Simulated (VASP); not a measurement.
# Settings for KF: band structure

KF, Fm-3m (no. 225), 2 atoms in the cell. R2SCAN; PAW potentials K_sv, F (PBE set). VASP 6.6.1.

Wanted: band energies at the path's corners within 0.02 eV; gap on the path within 0.01 eV.

What the run is for: bands; Route: KPOINTS_OPT.

Band energies at the path's corners: the two highest filled and two next bands alone, counted from the valence top.

POSCAR:
```
KF
1.0
    0.0000000000      2.6718500000      2.6718500000
    2.6718500000      0.0000000000      2.6718500000
    2.6718500000      2.6718500000      0.0000000000
K F
1 1
Direct
    0.0000000000      0.0000000000      0.0000000000
    0.5000000000      0.5000000000      0.5000000000
```

The series start from Plane-wave cutoff (eV): 460; k-point mesh: 6 × 6 × 6; k points a path segment: 12; Electronic threshold (eV): 1e-6; Precision mode (PREC): Accurate; Bands in all (NBANDS): 20. Each series keeps the choices made before it, and each single choice may use up half of a tolerance.

## Plane-wave cutoff (eV)

| Plane-wave cutoff (eV) | Band energies at the path's corners, largest deviation (eV) | Gap on the path (eV) | Time (s) |
|---|---|---|---|
| 320 | 0.132 | 6.941 | 46 |
| 400 | 0.019 | 6.849 | 98 |
| 460 | 0.002 | 6.832 | 102 |
| 520 | 0.004 | 6.830 | 98 |
| 640 (reference) | 0.000 | 6.832 | 87 |

## k-point mesh

| k-point mesh | Band energies at the path's corners, largest deviation (eV) | Gap on the path (eV) | Time (s) |
|---|---|---|---|
| 3 × 3 × 3 | 0.002 | 6.830 | 76 |
| 4 × 4 × 4 | 0.000 | 6.832 | 82 |
| 5 × 5 × 5 | 0.000 | 6.832 | 88 |
| 6 × 6 × 6 | 0.000 | 6.832 | 102 |
| 7 × 7 × 7 | 0.000 | 6.832 | 108 |
| 9 × 9 × 9 | 0.000 | 6.832 | 138 |
| 11 × 11 × 11 (reference) | 0.000 | 6.832 | 172 |

## k points a path segment

| k points a path segment | Band energies at the path's corners, largest deviation (eV) | Gap on the path (eV) | Time (s) |
|---|---|---|---|
| 5 | 0.000 | 6.830 | 42 |
| 8 | 0.000 | 6.830 | 59 |
| 12 | 0.000 | 6.830 | 76 |
| 20 | 0.000 | 6.830 | 122 |
| 32 (reference) | 0.000 | 6.830 | 180 |

## Electronic threshold (eV)

| Electronic threshold (eV) | Band energies at the path's corners, largest deviation (eV) | Gap on the path (eV) | Time (s) |
|---|---|---|---|
| 0.001 | 0.024 | 6.854 | 32 |
| 0.0001 | 0.003 | 6.834 | 38 |
| 1e-5 | 0.003 | 6.835 | 37 |
| 1e-6 | 0.000 | 6.830 | 42 |
| 1e-7 (reference) | 0.000 | 6.830 | 45 |

## Precision mode (PREC)

| Precision mode (PREC) | Band energies at the path's corners, largest deviation (eV) | Gap on the path (eV) | Time (s) |
|---|---|---|---|
| SingleN | 0.079 | 6.890 | 16 |
| Normal | 0.005 | 6.838 | 18 |
| Accurate (reference) | 0.000 | 6.834 | 38 |

## Bands in all (NBANDS)

| Bands in all (NBANDS) | Band energies at the path's corners, largest deviation (eV) | Gap on the path (eV) | Time (s) |
|---|---|---|---|
| 10 | 0.122 | 6.830 | 11 |
| 11 | 0.004 | 6.831 | 11 |
| 12 | 0.002 | 6.833 | 14 |
| 14 | 0.008 | 6.824 | 13 |
| 20 | 0.006 | 6.838 | 18 |
| 30 (reference) | 0.000 | 6.832 | 23 |

## Question

The rows run from the loosest to the tightest. For each series: choose the loosest value from which every tighter one stays within half of the tolerance.

## Answer

- Plane-wave cutoff (eV): 460
- k-point mesh: 3 × 3 × 3
- k points a path segment: 5
- Electronic threshold (eV): 0.0001
- Precision mode (PREC): Normal
- Bands in all (NBANDS): 30, the tightest run, since the next looser one is off by more than half of the tolerance (convergence isn't shown beyond it)

- Bands in all (NBANDS): all of these runs have EDIFF = 0.0001, as chosen above, so part of the differences may be unfinished self-consistency or another electronic state.

## All choices together

| Input | Band energies at the path's corners, largest deviation (eV) | Gap on the path (eV) | Time (s) |
|---|---|---|---|
| the program's defaults (naive) | 0.029 | 6.857 | 23 |
| chosen settings | 0.003 | 6.832 | 23 |
| reference settings throughout | 0.000 | 6.833 | 432 |

The tolerance is met.

## The input

INCAR:
```
SYSTEM = KF
METAGGA = R2SCAN
ISMEAR = 0
SIGMA = 0.03
LWAVE = .False.
LCHARG = .False.
NBANDS = 30
PREC = Normal
LASPH = .True.
LREAL = .False.
ALGO = Normal
EDIFF = 1E-4
NELM = 120
GGA_COMPAT = .False.
ENCUT = 460
EFERMI = MIDGAP
LMIXTAU = .True.
```

KPOINTS:
```
Automatic mesh
0
Gamma
  3 3 3
  0 0 0
```

KPOINTS_OPT:
```
path GXWKGLUWLK,UX
5
line-mode
reciprocal
 0.0000000000  0.0000000000  0.0000000000  G
 0.5000000000  0.0000000000  0.5000000000  X

 0.5000000000  0.0000000000  0.5000000000  X
 0.5000000000  0.2500000000  0.7500000000  W

 0.5000000000  0.2500000000  0.7500000000  W
 0.3750000000  0.3750000000  0.7500000000  K

 0.3750000000  0.3750000000  0.7500000000  K
 0.0000000000  0.0000000000  0.0000000000  G

 0.0000000000  0.0000000000  0.0000000000  G
 0.5000000000  0.5000000000  0.5000000000  L

 0.5000000000  0.5000000000  0.5000000000  L
 0.6250000000  0.2500000000  0.6250000000  U

 0.6250000000  0.2500000000  0.6250000000  U
 0.5000000000  0.2500000000  0.7500000000  W

 0.5000000000  0.2500000000  0.7500000000  W
 0.5000000000  0.5000000000  0.5000000000  L

 0.5000000000  0.5000000000  0.5000000000  L
 0.3750000000  0.3750000000  0.7500000000  K

 0.6250000000  0.2500000000  0.6250000000  U
 0.5000000000  0.0000000000  0.5000000000  X
```

Commands:
```
cat potpaw_PBE.64/K_sv/POTCAR potpaw_PBE.64/F/POTCAR > POTCAR
mpirun -np 1 vasp_std > vasp.out
```

Limits: r2SCAN gaps are mostly well below measured ones; 5 points a segment give these numbers, but are too few to draw the bands.

The chosen input took VASP 6.6.1 23 s on 1 core (Intel Xeon 6975P-C (Granite Rapids)), a shared host.

## An input that fails: cutoff far too low

It runs to its end, but against the unchanged starting input it is off by 1.300 eV in the band energies at the path's corners, 0.170 eV in the gap on the path.

Changes against the starting input:
```
- NELM = 120
- ENCUT = 460
+ NELM = 92
+ ENCUT = 180
```
